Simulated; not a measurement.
A relaxation computed with an electronic-structure code, from input to last step.

```yaml
crystal:
  lattice:
    - [-2.3454315159, 2.3454315159, 5.2391457239]
    - [2.3454315159, -2.3454315159, 5.2391457239]
    - [2.3454315159, 2.3454315159, -5.2391457239]
  atoms:
    - { symbol: Fe, position: [0.0, 0.0, 0.0], spin: 3.95 }
    - { symbol: Br, position: [0.5, 0.5, 0.0], spin: 0.21 }
    - { symbol: Br, position: [0.25, 0.75, 0.5], spin: 0.4 }
    - { symbol: Br, position: [0.75, 0.25, 0.5], spin: 0.4 }
basis:
  ecutwfc: 420
kpoints:
  mp_grid: { grid: [6, 6, 6] }
hamiltonian:
  xc: pbe
scf:
  occupations: { method: gaussian, width: 0.1 }
  lower_state_search: "off"
output:
  forces: true
  stress: true
  eigenvalues: true
  populations: true
magnetization:
  spin_polarized: true
relax:
  adjacent_minimum: "off"
  f_tol: 0.04
  max_steps: 70
  cell: { stress_tol: 0.4 }
```

```bash
dft run input.yaml --threads 1 --pin off --max-ram 2560MiB --backend cpu --events-out ev --progress --plain --runs-dir out
```

Computed with an electronic-structure code, DFT PBE, scalar-relativistic, plane waves, PAW.

Of 12 frames 10 are shown, positions in Å and forces in eV/Å; the SCF threshold varies from step to step. Steps run on the plane waves of an earlier cell, with a Pulay correction in the pressure. The basis is chosen afresh for the last frame, the zero of the energies, and at times for earlier ones too; energy and pressure step there, also at an unchanged geometry. Here that happened at step 8 (-10 meV/atom, 0.6 GPa); the frames before carry an error of that size. The end is built of layers, and without a dispersion correction their distances are poorly fixed.

```xyz
4
Lattice="-2.3454 2.3454 5.2391 2.3454 -2.3454 5.2391 2.3454 2.3454 -5.2391" Properties=species:S:1:pos:R:3:forces:R:3 pbc="T T T" step=1 free_energy_over_end_meV_per_atom=268.09 pressure_GPa=-4.13
Fe    0.0000    0.0000    0.0000    0.0000    0.0000    0.0000
Br    0.0000    0.0000    5.2391    0.0000    0.0000    0.0000
Br    2.3454    0.0000    2.6196    0.0000    0.0000    0.0000
Br    0.0000    2.3454    2.6196    0.0000    0.0000    0.0000
4
Lattice="-2.2311 2.2311 5.1893 2.2311 -2.2311 5.1893 2.2311 2.2311 -5.1893" Properties=species:S:1:pos:R:3:forces:R:3 pbc="T T T" step=2 free_energy_over_end_meV_per_atom=190.66 pressure_GPa=-2.04
Fe    0.0000    0.0000    0.0000    0.0000    0.0000    0.0000
Br    0.0000    0.0000    5.1893    0.0000    0.0000    0.0000
Br    2.2311    0.0000    2.5946    0.0000    0.0000    0.0000
Br    0.0000    2.2311    2.5946    0.0000    0.0000    0.0000
4
Lattice="-2.1165 2.1165 5.3275 2.1165 -2.1165 5.3275 2.1165 2.1165 -5.3275" Properties=species:S:1:pos:R:3:forces:R:3 pbc="T T T" step=3 free_energy_over_end_meV_per_atom=136.38 pressure_GPa=1.08
Fe    0.0000    0.0000    0.0000    0.0000    0.0000    0.0000
Br    0.0000    0.0000    5.3275    0.0000    0.0000    0.0000
Br    2.1165    0.0000    2.6637    0.0000    0.0000    0.0000
Br    0.0000    2.1165    2.6637    0.0000    0.0000    0.0000
4
Lattice="-2.0299 2.0299 5.8418 2.0299 -2.0299 5.8418 2.0299 2.0299 -5.8418" Properties=species:S:1:pos:R:3:forces:R:3 pbc="T T T" step=5 free_energy_over_end_meV_per_atom=56.41 pressure_GPa=1.74
Fe    0.0000    0.0000    0.0000    0.0000    0.0000    0.0000
Br    0.0000    0.0000    5.8418    0.0000    0.0000    0.0000
Br    2.0299    0.0000    2.9209    0.0000    0.0000    0.0000
Br    0.0000    2.0299    2.9209    0.0000    0.0000    0.0000
4
Lattice="-2.0140 2.0140 6.1038 2.0140 -2.0140 6.1038 2.0140 2.0140 -6.1038" Properties=species:S:1:pos:R:3:forces:R:3 pbc="T T T" step=6 free_energy_over_end_meV_per_atom=33.20 pressure_GPa=1.13
Fe    0.0000    0.0000    0.0000    0.0000    0.0000    0.0000
Br    0.0000    0.0000    6.1038    0.0000    0.0000    0.0000
Br    2.0140    0.0000    3.0519    0.0000    0.0000    0.0000
Br    0.0000    2.0140    3.0519    0.0000    0.0000    0.0000
4
Lattice="-2.0137 2.0137 6.3389 2.0137 -2.0137 6.3389 2.0137 2.0137 -6.3389" Properties=species:S:1:pos:R:3:forces:R:3 pbc="T T T" step=7 free_energy_over_end_meV_per_atom=25.26 pressure_GPa=-0.02
Fe    0.0000    0.0000    0.0000    0.0000    0.0000    0.0000
Br    0.0000    0.0000    6.3389    0.0000    0.0000    0.0000
Br    2.0137    0.0000    3.1695    0.0000    0.0000    0.0000
Br    0.0000    2.0137    3.1695    0.0000    0.0000    0.0000
4
Lattice="-2.0137 2.0137 6.3389 2.0137 -2.0137 6.3389 2.0137 2.0137 -6.3389" Properties=species:S:1:pos:R:3:forces:R:3 pbc="T T T" step=8 free_energy_over_end_meV_per_atom=15.60 pressure_GPa=0.56
Fe    0.0000    0.0000    0.0000    0.0000    0.0000    0.0000
Br    0.0000    0.0000    6.3389    0.0000    0.0000    0.0000
Br    2.0137    0.0000    3.1695    0.0000    0.0000    0.0000
Br    0.0000    2.0137    3.1695    0.0000    0.0000    0.0000
4
Lattice="-1.9938 1.9938 6.8100 1.9938 -1.9938 6.8100 1.9938 1.9938 -6.8100" Properties=species:S:1:pos:R:3:forces:R:3 pbc="T T T" step=10 free_energy_over_end_meV_per_atom=2.30 pressure_GPa=0.38
Fe    0.0000    0.0000    0.0000    0.0000    0.0000    0.0000
Br    0.0000    0.0000    6.8100    0.0000    0.0000    0.0000
Br    1.9938    0.0000    3.4050    0.0000    0.0000    0.0000
Br    0.0000    1.9938    3.4050    0.0000    0.0000    0.0000
4
Lattice="-1.9948 1.9948 7.0720 1.9948 -1.9948 7.0720 1.9948 1.9948 -7.0720" Properties=species:S:1:pos:R:3:forces:R:3 pbc="T T T" step=11 free_energy_over_end_meV_per_atom=1.44 pressure_GPa=-0.14
Fe    0.0000    0.0000    0.0000    0.0000    0.0000    0.0000
Br    0.0000    0.0000    7.0720    0.0000    0.0000    0.0000
Br    1.9948    0.0000    3.5360    0.0000    0.0000    0.0000
Br    0.0000    1.9948    3.5360    0.0000    0.0000    0.0000
4
Lattice="-1.9948 1.9948 7.0720 1.9948 -1.9948 7.0720 1.9948 1.9948 -7.0720" Properties=species:S:1:pos:R:3:forces:R:3 pbc="T T T" step=12 free_energy_over_end_meV_per_atom=0.00 pressure_GPa=-0.04
Fe    0.0000    0.0000    0.0000    0.0000    0.0000    0.0000
Br    0.0000    0.0000    7.0720    0.0000    0.0000    0.0000
Br    1.9948    0.0000    3.5360    0.0000    0.0000    0.0000
Br    0.0000    1.9948    3.5360    0.0000    0.0000    0.0000
```

The start puts this composition into another compound's structure type, which needn't suit it. At the end the space group is I4/mmm (tolerance 0.05 Å).

The run took 3.4 min on 1 thread of Arm Neoverse V2 (shared host), peak memory 0.54 GiB.

The k mesh is coarse. The cell holds one magnetic atom, so it can only be ferromagnetic; an antiferromagnetic order may lie lower.